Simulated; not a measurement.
Elements on the sites of an ideal wurtzite lattice, at a guessed lattice constant:

```
CELL_PARAMETERS angstrom
5.45014 3.14664 0.00000
0.00000 6.29328 5.88615
5.45014 -3.14664 5.88615
ATOMIC_POSITIONS crystal
Be 0.16667 0.83333 0.16667
Be 0.66667 0.00000 0.00000
Be 0.08333 0.58333 0.91667
Be 0.58333 0.41667 0.08333
Be 0.58333 0.75000 0.75000
Mg 0.16667 0.16667 0.83333
Mg 0.16667 0.50000 0.50000
Mg 0.66667 0.33333 0.66667
Mg 0.08333 0.91667 0.58333
S 0.97767 0.35567 0.02233
S 0.97767 0.68900 0.68900
S 0.97767 0.02233 0.35567
S 0.47767 0.52233 0.85567
S 0.47767 0.85567 0.52233
S 0.47767 0.18900 0.18900
S 0.89433 0.43900 0.43900
S 0.89433 0.77233 0.10567
S 0.89433 0.10567 0.77233
S 0.39433 0.60567 0.27233
S 0.39433 0.93900 0.93900
S 0.39433 0.27233 0.60567
Zn 0.66667 0.66667 0.33333
Zn 0.08333 0.25000 0.25000
Zn 0.58333 0.08333 0.41667
```

Cell and atoms were relaxed without symmetry on coarser meshes and computed once more. These are results of DFT PBE, scalar-relativistic, plane waves, PAW, not measurements.

Settings: cutoff 420 eV, Γ-centred mesh 4×3×3 on the computed 24-atom cell, Gaussian smearing of 0.02 eV; no spin polarisation.

The relaxation ran on 2×2×2 (shifted) and then 3×2×2 k points with a smearing of 0.1 eV, from sites shaken by 0.02 Å.

What does the relaxation give?

A volume of 18.51 Å³/atom and a gap on the mesh of 3.38 eV. It lies 1.07 eV/atom below the elements' standard states (static lattices, no corrections for gases). The atoms leave their sites by 0.20 Å (root mean square) and 0.31 Å at most, and the cell stretches by up to 1.7 % at fixed volume.

```xyz
24
Lattice="5.5384 3.1940 -0.0374 -0.0710 6.4410 6.0970 5.5836 -3.3423 6.1616" Properties=species:S:1:pos:R:3 pbc="T T T"
Be    1.8050    5.4134    5.9919
Be    3.6708    8.5504    6.0798
Be    5.4984    0.9554    9.3838
Be    3.5834    4.3581    3.0931
Be    7.4707    4.0775    9.2943
Mg    5.6343   -1.2670    6.2156
Mg    3.6345    2.1207    6.1533
Mg    7.3759    2.0081    6.2599
Mg    3.6786    4.1617    9.1552
S     5.3316    5.4674    2.4603
S     9.2457    4.9838    8.5447
S     1.8983   -1.0277    2.0332
S     7.3107    1.9896    8.6996
S     5.7702    5.1941    8.4371
S     3.6846    2.3211    2.1696
S     7.2667    4.1853    5.2375
S     5.4955    7.6505    5.3419
S     9.2336    0.7185    5.4279
S     3.5089    4.3784    5.2504
S     7.5770    4.0776   11.4577
S     5.4945    0.9320    5.2384
Zn    5.4795    5.3998    6.0752
Zn    1.8033    1.1337    2.9598
Zn    5.5746    1.0581    2.9151
```

An odd mesh misses points on the zone edge, so a gap read on it can be too wide.

Cost: 2 runs of about 2.6 core-minutes in all (earlier runs that led there not counted), on Intel Xeon 6975P-C (Granite Rapids) (shared hosts).